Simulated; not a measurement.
Method: DFT PBE, scalar-relativistic, plane waves, PAW. Cutoff 420 eV, Γ-centred meshes of about 0.25 Å⁻¹ or finer for metals and 0.3 Å⁻¹ for insulators (2π included), Gaussian smearing. Collinear spin where magnetic atoms keep a moment.

Relaxed structures of In2WSe3, with energies over the first row. Coordination counts Se atoms around In and W (those within 1.25 times the shortest such distance or 1.15 times the sum of covalent radii; a plus sign parts nearer from farther groups; the shortest distance is added where it is long for a bond; a slash parts the counts of unlike sites).

```tsv
#	form	sites	V (Å³/atom)	coordination	ΔE (meV/atom)	moments
1	P6_3/mcm	In 4d; W 2b; Se 6g	26.3	In 6 from 3.2 Å, W 6	0	ferromagnetic moments up to 0.9 μB
2	Pm	In 1b, 1a; W 1b; Se 1b, 1a, 1a	26.7	In 1+1/2+1, W 3	55	no moments
```

A further structure, relaxed alike (no moments):

```
In W Se
1.0
     3.48049    0.00000    0.00000
    -1.74024    3.01419    0.00000
     0.00000    0.00000   15.47133
In W Se
2 1 3
Direct
  0.66667 0.33333 0.63365
  0.66667 0.33333 0.36635
  0.00000 0.00000 0.00000
  0.33333 0.66667 0.89512
  0.33333 0.66667 0.10488
  0.00000 0.00000 0.50000
```

**Question.** Place it among the others.

**Answer.** It is the lowest, 102 meV/atom below row 1, with space group P-6m2 (No. 187) and 27.1 Å³/atom. Counting Se atoms around In and W, this cell has In 3, W 6 and row 1 has In 6 from 3.2 Å, W 6. In has 3 Se at 2.88 Å; around W lie 6 Se at 2.58 Å; Se on a site of symmetry 3m is surrounded by 3 W at 2.58 Å; Se on a site of symmetry -6m2 has 6 In at 2.88 Å and 6 Se at 3.48 Å.

Weakly bound directions are ill-defined at this level, which has no dispersion term (P-6m2), and this can change margins and order among such cells. These runs have no spin–orbit coupling, which can matter for W. The magnetic state reached may not be the lowest. With atoms moved at random, the further cell ended within 5 meV/atom of its own energy, in a cell of lower symmetry. Other cells relaxed within their symmetry can be saddle points. Some structure types and database cells were kept out of the candidates from the start, so a known form may be missing.

Wall times, where recorded: PBE cell relaxation (3 runs, 6 to 12 atoms), 6 to 13 min each on one thread; PBE phonon run, 9.3 min on 3 threads. They ran on Intel Xeon at 2.7 GHz. Launch command of the longest: `dft run input.yaml --threads 1 --pin off --max-ram 2560MiB --backend cpu --events-out ev --progress --plain --runs-dir out`. The times give a sense of scale, and aren't a controlled comparison. The hosts were shared with other jobs. The program was a development build.
